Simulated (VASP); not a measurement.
**VASP 6.6.1 run: CdO**

INCAR

```
LASPH = .TRUE.
LMAXMIX = 4
NELM = 120
LDAUTYPE = 2
NBANDS = 16
ENCUT = 600
ISMEAR = -1
LDAUJ = 0 0
NSW = 40
PREC = Accurate
EDIFFG = -5E-3
LCHARG = .FALSE.
LREAL = .FALSE.
LDAU = .TRUE.
LDAUL = 2 -1
SIGMA = 0.02
LDAUU = 1.0 0
ISIF = 3
LWAVE = .FALSE.
GGA = PE
PSTRESS = 200
IBRION = 2
EDIFF = 1E-7
```

KPOINTS

```
KPOINTS created by Atomic Simulation Environment
0
Monkhorst-Pack
8 8 8
0 0 0
```

POSCAR

```
Cd O
 1.0000000000000000
     0.0000000000000000    2.2430057957999998    2.2430057957999998
     2.2430057957999998    0.0000000000000000    2.2430057957999998
     2.2430057957999998    2.2430057957999998    0.0000000000000000
 Cd  O
   1   1
Cartesian
  0.0000000000000000  0.0000000000000000  0.0000000000000000
  1.1215028978999999  1.1215028978999999  1.1215028978999999
```

The recommended PBE PAW datasets give the neutral cell 18 valence electrons.

Command

```
mpirun -np 1 vasp_std
```

Task: How does this run end, and what does it give?

Result: It converged. Results: relaxed cell vector lengths 3.460, 3.460, 3.460 Å; relaxed cell volume 29.29 Å³.

OSZICAR

```
N       E                     dE             d eps       ncg     rms          rms(c)
DAV:   1     0.131254742522E+03    0.13125E+03   -0.11698E+04  2008   0.133E+03
DAV:   2    -0.373417322943E+01   -0.13499E+03   -0.12624E+03  2200   0.322E+02
DAV:   3    -0.726296044952E+01   -0.35288E+01   -0.35241E+01  2288   0.577E+01
DAV:   4    -0.727156705433E+01   -0.86066E-02   -0.86064E-02  2296   0.274E+00
DAV:   5    -0.727159382702E+01   -0.26773E-04   -0.26773E-04  2344   0.133E-01    0.269E+01
DAV:   6    -0.505816988650E+01    0.22134E+01   -0.46695E+00  2368   0.377E+01    0.196E+01
DAV:   7    -0.510066354891E+01   -0.42494E-01   -0.87000E-01  1992   0.988E+00    0.110E+01
DAV:   8    -0.509494527419E+01    0.57183E-02   -0.77408E-02  2104   0.282E+00    0.596E-01
DAV:   9    -0.508950116055E+01    0.54441E-02   -0.16263E-02  2480   0.206E+00    0.155E-01
DAV:  10    -0.508974402435E+01   -0.24286E-03   -0.15320E-03  2112   0.417E-01    0.103E-01
...
   4 F= -.36111882E+01 E0= -.36111881E+01  d E =-.133878E+01
       N       E                     dE             d eps       ncg     rms          rms(c)
DAV:   1    -0.728928068192E+01    0.16556E-01   -0.34129E-01  2112   0.759E+00    0.993E-01
DAV:   2    -0.727078571604E+01    0.18495E-01   -0.41334E-02  2136   0.255E+00    0.370E-01
DAV:   3    -0.726924232964E+01    0.15434E-02   -0.28216E-03  2240   0.104E+00    0.365E-01
DAV:   4    -0.726904463272E+01    0.19770E-03   -0.35557E-04  2168   0.179E-01    0.217E-01
DAV:   5    -0.726899032551E+01    0.54307E-04   -0.54329E-05  1976   0.780E-02    0.122E-02
DAV:   6    -0.726899167719E+01   -0.13517E-05   -0.57048E-06  2384   0.282E-02    0.719E-03
DAV:   7    -0.726899175059E+01   -0.73401E-07   -0.63057E-07  2008   0.878E-03
   5 F= -.36129695E+01 E0= -.36129694E+01  d E =-.134056E+01
```

Standard output (part)

```
POSCAR found type information on POSCAR CdO
 POSCAR found :  2 types and       2 ions
 LDA part: xc-table for (Slater+PW92), standard interpolation
 POSCAR, INCAR and KPOINTS ok, starting setup
 WAVECAR not read
 entering main loop
 curvature:   0.00 expect dE= 0.000E+00 dE for cont linesearch  0.000E+00
 search vector abs. value=  0.921E+01
 bond charge predicted
 trial-energy change:    1.482224  1 .order   -0.008419   -9.208848    9.192011
 bond charge predicted
 curvature:  -0.24 expect dE=-0.258E-01 dE for cont linesearch -0.258E-01
 ZBRENT: interpolating
 opt :   0.3476  next Energy=    -3.607995 (dE=-0.134E+01)
 bond charge predicted
 curvature:  -0.17 expect dE=-0.145E-02 dE for cont linesearch -0.145E-02
 ZBRENT: interpolating
 opt :   0.3335  next Energy=    -3.613197 (dE=-0.134E+01)
 bond charge predicted
 curvature:  -0.24 expect dE=-0.154E-06 dE for cont linesearch -0.154E-06
 trial: gam=-0.00026 g(F)=  0.565E-46 g(S)=  0.643E-06 ort = 0.243E-02 (trialstep = 0.867E+00)
 search vector abs. value=  0.100E-09
 reached required accuracy - stopping structural energy minimisation
```

```tsv
ionic step	ΔH (meV/atom)	volume (Å³)	largest force (eV/Å)	pressure (GPa)	electronic steps
1	0.0	22.57	0.000	100.08	15
2	741.1	46.46	0.000	-18.83	14
3	-658.3	30.44	0.000	13.54	11
4	-669.4	29.60	0.000	18.16	10
5	-670.3	29.29	0.000	20.02	7
```

The shifted mesh misses Γ, so a band edge there is missed. The volume moved far on the plane waves of the start cell, so a restart from CONTCAR is due.

On sound settings the PBE relaxation ends at 34.17 Å³.

Cost: the VASP run behind this (2 atoms in its input) needed 1.8 min of wall time on one MPI rank of Intel Xeon Platinum 8488C. The host was shared with other jobs.
